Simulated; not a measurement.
# C(111) with Li on 50 % of the top atoms and H on the rest: bands and core levels, part 2 of 4

What would XPS and angle-resolved spectra of C(111) with Li on 50 % of the top atoms and H on the rest look like?

DFT, PBE, plane-wave PAW, scalar-relativistic; PAW set soft_1.

So far, gap on the k-mesh (eV): step 2 (relaxing the atoms) 0.501.

## Step 3: Bands by layer

The main run: bands along the zone's path, each state's share in the top and middle regions, the DOS and the planar potential. The cell holds 4 small cells, so the bands are unfolded.

Contents of input.yaml:

```yaml
crystal:
  lattice:
    - [5.044499777, 0.0, 0.0]
    - [2.5222498885, 4.3686649563, 0.0]
    - [0.0, 0.0, 21.7336689229]
  atoms:
    - { symbol: Li, position: [0.0947378179, -0.1894756358, 0.6720358633] }
    - { symbol: Li, position: [0.5947378179, -0.1894756358, 0.6720358633] }
    - { symbol: H, position: [0.0096763273, 0.4806473455, 0.6372643663] }
    - { symbol: H, position: [0.5096763273, 0.4806473455, 0.6372643663] }
    - { symbol: C, position: [0.0001891704, -0.0003783409, 0.5853063252] }
    - { symbol: C, position: [0.5001891704, -0.0003783409, 0.5853063252] }
    - { symbol: C, position: [-5.8691e-06, 0.5000117383, 0.5849600758] }
    - { symbol: C, position: [0.4999941309, 0.5000117383, 0.5849600758] }
    - { symbol: C, position: [0.8353988998, 0.3292022003, 0.5640407308] }
    - { symbol: C, position: [0.3353988998, 0.3292022003, 0.5640407308] }
    - { symbol: C, position: [0.8317407646, 0.8365184708, 0.5643598243] }
    - { symbol: C, position: [0.3317407646, 0.8365184708, 0.5643598243] }
    - { symbol: C, position: [0.8331608345, 0.333678331, 0.4915977881] }
    - { symbol: C, position: [0.3331608345, 0.333678331, 0.4915977881] }
    - { symbol: C, position: [0.8334410266, 0.8331179468, 0.4912213244] }
    - { symbol: C, position: [0.3334410266, 0.8331179468, 0.4912213244] }
    - { symbol: C, position: [0.1667251817, 0.1665496366, 0.4682556342] }
    - { symbol: C, position: [0.6667251817, 0.1665496366, 0.4682556342] }
    - { symbol: C, position: [0.1665908758, 0.6668182483, 0.4681147694] }
    - { symbol: C, position: [0.6665908758, 0.6668182483, 0.4681147694] }
    - { symbol: C, position: [0.1666666665, 0.166666667, 0.396842895] }
    - { symbol: C, position: [0.6666666665, 0.166666667, 0.396842895] }
    - { symbol: C, position: [0.1666666665, 0.666666667, 0.396842895] }
    - { symbol: C, position: [0.6666666665, 0.666666667, 0.396842895] }
    - { symbol: C, position: [0.0, 0.0, 0.373153747] }
    - { symbol: C, position: [0.5, 0.0, 0.373153747] }
    - { symbol: C, position: [0.0, 0.5, 0.373153747] }
    - { symbol: C, position: [0.5, 0.5, 0.373153747] }
    - { symbol: H, position: [0.0, 0.0, 0.322080916] }
    - { symbol: H, position: [0.5, 0.0, 0.322080916] }
    - { symbol: H, position: [0.0, 0.5, 0.322080916] }
    - { symbol: H, position: [0.5, 0.5, 0.322080916] }
kpoints:
  mp_grid: { grid: [6, 6, 1] }
scf:
  occupations: { method: fermi_dirac, width: 0.02 }
  n_extra_bands: 23
hamiltonian:
  xc: pbe
  pseudopotentials: { kind: paw, paw: { folder: soft_1 } }
output:
  forces: true
  write_potential: true
  volumetric_format: []
  dos:
    projected:
      site_lists:
        adsorbate: [0, 1, 2, 3]
        layer_1: [4, 5, 6, 7]
        layer_2: [8, 9, 10, 11]
        layer_3: [12, 13, 14, 15]
        middle: [16, 17, 18, 19]
        other_layers: [20, 21, 22, 23, 24, 25, 26, 27, 28, 29, 30, 31]
    de: 0.05
    e_range: [-30, 12]
    method: { smearing: { sigma: 0.12, scheme: gaussian } }
  eigenstates:
    kpoints:
      - [0.33333333, -0.33333333, 0.0]
      - [0.25, -0.375, 0.0]
      - [0.16666667, -0.41666667, 0.0]
      - [0.08333333, -0.45833333, 0.0]
      - [0.0, 0.5, 0.0]
      - [-0.08333333, 0.45833333, 0.0]
      # [... 29 more points ...]
      - [0.25, 0.5, 0.0]
      - [0.29166667, -0.41666667, 0.0]
    e_range: [-8.0, 6.0]
    unfold:
      supercell_matrix: [[2, 0, 0], [0, 2, 0], [0, 0, 1]]
      layers:
        axis: 3
        edges: [0.138035, 0.424686, 0.424786, 0.575324, 0.575424, 0.856079]
efield:
  axis: 3
  dipole_correction: true
```

The run is started by

```
> dft run input.yaml --threads 4 --pin off --max-ram 11264MiB --backend cpu --events-out ev --progress --plain --runs-dir out
```

Numbers of over 12 decimals in the logs are rounded to 6 here.

The program printed:

```text
[...]
Crystal: 32 atoms, lattice volume = 478.961 Å³
Basis set: ecut = 420 eV, 9439 PW (Γ), exchange–correlation on 72×72×300 points (8 copies of the dense FFT grid, shifted against one another)
Bands: 77, of which v1, the nominal top of the filled ones, is band 54 counted from 1 (53 counted from 0)
Symmetry: 4 space group operations
[...]
k-points: 13 of 36 (time reversal used)
[...]
SCF iter   1: F=—  HF=-6536.469701 eV  |F-HF|=—  |Δ(HF+E_count)|=         —  Δρ=8.61e-2  dr2=4.55e1  ethr=3.10e-3  p=-0.000 e·Å  D=-2.00e-6 V/Å  ΔV_dip=0.00 eV  dr2_dipole=8.69e-1  V_vac-E_F(+/−)=7.52/7.52 eV  ⟨swp⟩=10.5  Hψ=6628  notcnv=0  defer=88
[...]
SCF iter  12: F=-6522.216665 eV  HF=-6522.216665 eV  |F-HF|=4.79e-8  |Δ(HF+E_count)|=   8.41e-7  Δρ=2.92e-6  dr2=4.91e-8  ethr=9.26e-11  p=-0.001 e·Å  D=-3.40e-4 V/Å  ΔV_dip=0.01 eV  dr2_dipole=3.99e-11  V_vac-E_F(+/−)=2.95/2.94 eV  ⟨swp⟩=40.1  Hψ=14122  notcnv=0
[...]
SCF 1 converged in 12 iterations: F = -6522.216665 eV  dr2 = 4.91e-8
[...]
NSCF: frozen V_eff on 37 k-points
efield: sawtooth ramp at fractional position 0.9471 (kept from the solve that this one continues, or follows in the run), width 0.1000; the density the first Hamiltonian is built on has a dipole p = -0.001 e·Å; the dipole correction subtracts the counter field D = -3.40e-4 V/Å, which shifts the + side's vacuum level by +0.01 eV against the − side's; the planar-averaged density in the ramp window peaks in size at 2.3e-5 e/Å³
[...]
SCF converged after 12 iterations
Free energy (F): -6522.216665 eV
[...]
Internal energy: -6522.216665 eV  (E = F + TS)
E sigma→0 (E₀):  -6522.216665 eV
Entropy (-TS):   -0.000000 eV (-0.000 meV/atom)
Fermi energy:    2.271844 eV
Dipole field:    D = -0.000346 V/Å  (p = -0.000916 e·Å, saw-weighted, corrected)
Work function:   Φ+ = 2.9480 eV   Φ− = 2.9408 eV
[...]
--- Forces (eV/Å), atoms counted from 1 ---
  atom   1  Li     0.00000000    -0.00437504     0.00849207
  atom   2  Li     0.00000000    -0.00437504     0.00849207
  atom   3  H      0.00000000    -0.00195304    -0.00334078
  atom   4  H      0.00000000    -0.00195304    -0.00334078
  atom   5  C     -0.00000000     0.00460713    -0.00298673
  atom   6  C     -0.00000000     0.00460713    -0.00298673
  atom   7  C      0.00000000    -0.00046288     0.00924703
  atom   8  C      0.00000000    -0.00046288     0.00924703
  atom   9  C      0.00000000     0.00463796    -0.00270708
  atom  10  C      0.00000000     0.00463796    -0.00270708
  atom  11  C     -0.00000000    -0.00001023    -0.01409348
  atom  12  C     -0.00000000    -0.00001023    -0.01409348
  atom  13  C      0.00000000    -0.00992066    -0.00834255
  atom  14  C      0.00000000    -0.00992066    -0.00834255
  atom  15  C     -0.00000000     0.00573764    -0.00116861
  atom  16  C     -0.00000000     0.00573764    -0.00116861
  atom  17  C     -0.00000000     0.00243384     0.00522574
  atom  18  C     -0.00000000     0.00243384     0.00522574
  atom  19  C      0.00000000    -0.00198698     0.00695361
  atom  20  C      0.00000000    -0.00198698     0.00695361
  atom  21  C      0.00000000     0.02832499    -0.89314992
  atom  22  C      0.00000000     0.02832499    -0.89314992
  atom  23  C      0.00000000    -0.02543816    -0.97948592
  atom  24  C      0.00000000    -0.02543816    -0.97948592
  atom  25  C      0.00000000     0.00203809     0.82270639
  atom  26  C      0.00000000     0.00203809     0.82270639
  atom  27  C     -0.00000000    -0.00322219     0.79360742
  atom  28  C     -0.00000000    -0.00322219     0.79360742
  atom  29  H      0.00000000     0.00086889     0.13074586
  atom  30  H      0.00000000     0.00086889     0.13074586
  atom  31  H      0.00000000    -0.00131396     0.12831287
  atom  32  H      0.00000000    -0.00131396     0.12831287
  max |Σ_I F_I| component: 6.92e-5 eV/Å
--- Band table (eV; the first three rows and the last of 13) ---
  k-point 0: bands = [... 50 lower, 1.1819, 1.6208, 1.6346, 1.8061, 2.5143, 4.4296, 4.7079, 5.0367, ... 19 higher]
  k-point 1: bands = [... 50 lower, 0.8861, 1.3418, 1.3737, 1.8489, 2.6079, 4.5959, 4.6734, 5.2016, ... 19 higher]
  k-point 2: bands = [... 50 lower, -0.3851, 0.7168, 1.6602, 1.9134, 2.8003, 4.6067, 4.6736, 5.0877, ... 19 higher]
  k-point 12: bands = [... 50 lower, -0.4692, -0.0813, 1.8014, 1.9561, 3.1047, 3.7670, 5.0641, 5.5747, ... 19 higher]
```

Run time: 2.3 min. Hardware: 4 threads of Intel Xeon at 2.50GHz (Skylake/Cascade Lake), shared host; peak memory 1.8 GiB; 8.7 min of CPU time.

The column dr2 measures how far the density is from self-consistency, as an energy; F and HF (Harris–Foulkes) agree once it is small.

Numbers from this step:

```
zero of energy                                 : valence-band maximum
share of occupied states in no projected shell : 0.0043 of the occupied states in the window
```

A(k,E), total over k along the path and E. Zero: valence-band maximum.

Ten even steps from '_' (0.02 eV⁻¹) to '@' (2.78 eV⁻¹), each cell a mean:
```
::::....----::------------------==++**++==--====--..__..::::
__........====------::::--::::::----======------::::::::..__
____________--==------::..::--==--====--......______________
______________--====--======--======::______________________
________________::================..__________..____________
______..::..______..--========::________::::........________
__________::::________......________..--..__________________
____________..--::..__________....--::______________________
______________..::----------------..________________________
..........::::::......::==--::....::::......................
______________..::--**@@@@@@##==::....________..____________
__________________--##**%%##**==--__________________________
______________..--++++##++**##++----..______________________
__________..::--++++%%%%@@@@####**--==--..__________________
________::--::==**%%##++--==####**++==++++==----....________
____..--..__::****++==..__..::****======----==++++--..______
..::--......**==++++..........--++**----++++====--==----::..
**++--::--##****++--__________::--==**++--::------::----++++
##++----++++==++++::..........::====----++**++======----++%%
::--::==++======--..............::::--::::--====++++##++--::
__..--++--====--__________________--::--::::--==****++==..__
____======++--..__________________..--::....::----++==::::__
```
Columns: k along the path (Å⁻¹) from 0 to 3.93; rows upwards: E (eV) from -7.44 to 5.71.

A(k,E), top over k along the path and E. Zero: valence-band maximum.

Values in eV⁻¹, 12 rows by 16 columns, each cell a mean:
```
0.39 0.38 0.32 0.40 0.25 0.23 0.27 0.24 0.22 0.33 0.39 0.19 0.29 0.27 0.44 0.42
0.04 0.06 0.05 0.15 0.37 0.25 0.21 0.22 0.32 0.32 0.16 0.22 0.13 0.17 0.12 0.05
0.02 0.17 0.21 0.06 0.08 0.27 0.30 0.30 0.19 0.06 0.11 0.33 0.31 0.22 0.06 0.02
0.08 0.13 0.38 0.51 0.12 0.06 0.08 0.07 0.07 0.25 0.55 0.19 0.08 0.09 0.11 0.07
0.05 0.05 0.07 0.21 0.52 0.44 0.38 0.40 0.49 0.45 0.10 0.05 0.04 0.04 0.04 0.05
0.21 0.23 0.24 0.26 0.37 0.53 0.63 0.60 0.46 0.30 0.24 0.23 0.24 0.23 0.23 0.21
0.02 0.02 0.02 0.03 0.12 0.39 0.60 0.53 0.25 0.10 0.04 0.03 0.03 0.02 0.02 0.02
0.07 0.03 0.04 0.09 0.25 0.35 0.23 0.28 0.34 0.22 0.16 0.08 0.05 0.03 0.05 0.08
0.04 0.10 0.08 0.17 0.27 0.16 0.07 0.09 0.23 0.23 0.24 0.21 0.22 0.19 0.10 0.04
0.28 0.16 0.19 0.31 0.26 0.08 0.05 0.05 0.16 0.24 0.18 0.22 0.22 0.18 0.15 0.26
0.11 0.15 0.29 0.24 0.15 0.10 0.10 0.10 0.10 0.18 0.14 0.19 0.22 0.28 0.26 0.13
0.06 0.25 0.25 0.20 0.03 0.02 0.03 0.02 0.03 0.12 0.16 0.11 0.20 0.22 0.20 0.07
```
Columns: k along the path (Å⁻¹) from 0 to 3.93; rows upwards: E (eV) from -7.44 to 5.71.

A(k,E), middle over k along the path and E. Zero: valence-band maximum.

Ten even steps from '_' (0.00 eV⁻¹) to '@' (1.65 eV⁻¹), each cell a mean:
```
________________________________..::::::::::--==--__________
______________________________________..::::::::..__________
____________________________________________________________
____________________________________________________________
____________________________________________________________
____________________________________________________________
____________________________________________________________
____________________________________________________________
__________________................__________________________
________........______..--::..______......__________________
__________________..--**####==::..__________________________
__________________--++==========::__________________________
________________--==--========--::--..______________________
____________::--==--++%%@@@@++++==--==--..__________________
________::::..--++**##++::--##**++----==++==--::..__________
____..::..__..++====++..____--++**--::::::--======--..______
__::--......++--==++..______..--==**--::------::::==----..__
++==::..::**======--__________::::--++==::..::::::::::::==++
++--::::====----==..............==::::--++++==--::::::::==++
..::::--==::::==--..____________..::::::..--======--==--::..
__..::==::::----__________________--..::::..::==++++----____
____--::------::__________________..::....__..::::==--....__
```
Columns: k along the path (Å⁻¹) from 0 to 3.93; rows upwards: E (eV) from -7.44 to 5.71.

A(k,E), bottom over k along the path and E. Zero: valence-band maximum.

Values in eV⁻¹, 12 rows by 16 columns, each cell a mean:
```
0.03 0.03 0.47 0.26 0.20 0.24 0.28 0.26 0.26 0.32 0.53 0.43 0.30 0.11 0.03 0.03
0.00 0.01 0.06 0.51 0.30 0.18 0.17 0.18 0.18 0.48 0.39 0.06 0.04 0.02 0.01 0.00
0.00 0.00 0.01 0.06 0.48 0.58 0.41 0.48 0.62 0.28 0.03 0.02 0.01 0.01 0.00 0.00
0.00 0.00 0.01 0.02 0.04 0.15 0.34 0.26 0.09 0.03 0.02 0.01 0.01 0.01 0.00 0.00
0.00 0.00 0.01 0.02 0.04 0.09 0.14 0.12 0.07 0.03 0.01 0.01 0.01 0.01 0.00 0.00
0.01 0.01 0.01 0.03 0.06 0.20 0.50 0.39 0.11 0.04 0.02 0.02 0.02 0.01 0.01 0.01
0.01 0.01 0.02 0.03 0.17 0.56 0.75 0.71 0.37 0.15 0.04 0.02 0.02 0.01 0.01 0.01
0.01 0.02 0.12 0.25 0.54 0.78 0.58 0.67 0.72 0.48 0.34 0.15 0.08 0.04 0.02 0.01
0.04 0.19 0.20 0.35 0.58 0.36 0.12 0.19 0.51 0.47 0.50 0.47 0.45 0.36 0.16 0.04
0.47 0.38 0.39 0.62 0.52 0.16 0.07 0.09 0.32 0.47 0.38 0.46 0.47 0.40 0.36 0.42
0.55 0.37 0.56 0.47 0.35 0.17 0.16 0.17 0.21 0.37 0.29 0.43 0.47 0.57 0.62 0.62
0.08 0.46 0.48 0.40 0.08 0.05 0.06 0.05 0.05 0.26 0.29 0.22 0.45 0.57 0.41 0.10
```
Columns: k along the path (Å⁻¹) from 0 to 3.93; rows upwards: E (eV) from -7.44 to 5.71.

Peaks of A(k,E) at the labelled points: for each region the eleven nearest the zero at most, each over 6 % of that point's highest, less those above the energy where the solved bands run out; weight and spread sum the levels within three half widths or 0.3 eV, so near peaks share levels. Peaks of the spectral function, the first 40 of 91 rows:

| point | weight on | E (eV) | A (1/eV) | weight near the peak | rms spread of levels (eV) |
| --- | --- | --- | --- | --- | --- |
| K | total | -6.78 | 0.19 | 0.059 | 0 |
| K | total | -5.26 | 2.878 | 3.228 | 0.231 |
| K | total | -5 | 2.661 | 3.228 | 0.231 |
| K | total | -2.62 | 0.285 | 0.155 | 0 |
| K | total | -0.1 | 0.678 | 0.419 | 0 |
| K | total | 4.96 | 0.34 | 0.162 | 0.013 |
| K | top | -4.94 | 0.581 | 0.469 | 0.193 |
| K | top | -2.62 | 0.181 | 0.108 | 0 |
| K | top | -0.1 | 0.479 | 0.298 | 0 |
| K | top | 1.64 | 0.126 | 0.072 | 0 |
| K | top | 4.96 | 0.29 | 0.144 | 0.011 |
| K | middle | -5.22 | 1.404 | 1.447 | 0.183 |
| K | middle | -5 | 1.488 | 1.447 | 0.183 |
| K | middle | -0.1 | 0.19 | 0.117 | 0 |
| K | bottom | -5.48 | 1.454 | 1.22 | 0.158 |
| Γ | total | -4.08 | 0.475 | 0.23 | 0.053 |
| Γ | total | -2.3 | 3.59 | 2.571 | 0.158 |
| Γ | total | -1.36 | 3.627 | 2.722 | 0.237 |
| Γ | total | -0.82 | 2.203 | 4.72 | 0.452 |
| Γ | total | -0.38 | 3.622 | 2.726 | 0.197 |
| Γ | total | 0.5 | 1.627 | 0.849 | 0 |
| Γ | total | 2.42 | 1.833 | 0.993 | 0 |
| Γ | total | 3.02 | 1.884 | 0.988 | 0 |
| Γ | total | 3.78 | 1.742 | 0.962 | 0 |
| Γ | total | 4.88 | 1.082 | 1.312 | 0.251 |
| Γ | total | 5.36 | 1.44 | 1.312 | 0.251 |
| Γ | top | -5.58 | 0.229 | 0.138 | 0.007 |
| Γ | top | -4.08 | 0.107 | 0.055 | 0.078 |
| Γ | top | -2.3 | 0.323 | 0.227 | 0.182 |
| Γ | top | -1.36 | 0.935 | 1.128 | 0.265 |
| Γ | top | -0.82 | 1.235 | 1.442 | 0.364 |
| Γ | top | -0.42 | 0.758 | 0.963 | 0.209 |
| Γ | top | 0.5 | 0.856 | 0.497 | 0 |
| Γ | top | 3.02 | 0.563 | 0.324 | 0 |
| Γ | top | 3.78 | 0.394 | 0.212 | 0 |
| Γ | top | 4.88 | 0.273 | 0.34 | 0.246 |
| Γ | top | 5.36 | 0.379 | 0.34 | 0.246 |
| Γ | middle | -5.58 | 0.331 | 0.194 | 0.005 |
| Γ | middle | -4.08 | 0.185 | 0.084 | 0.06 |
| Γ | middle | -2.3 | 2.361 | 1.646 | 0.139 |

(Continued in part 3 of 4.)

[Logs are printed without paths, hosts, clocks, repeated set-up lines and the standing remarks that a program may print on its own settings, such as how far it seeks lower states.]

[Hosts, paths, dates, database ids (printed as entryN), source tags and the programs' standing remarks are cut or masked in the printed files.]

[Maps of the electrostatic potential energy from the program leave out the sawtooth potential of an applied field or a dipole correction, so their vacuum need not be flat; work functions include it.]
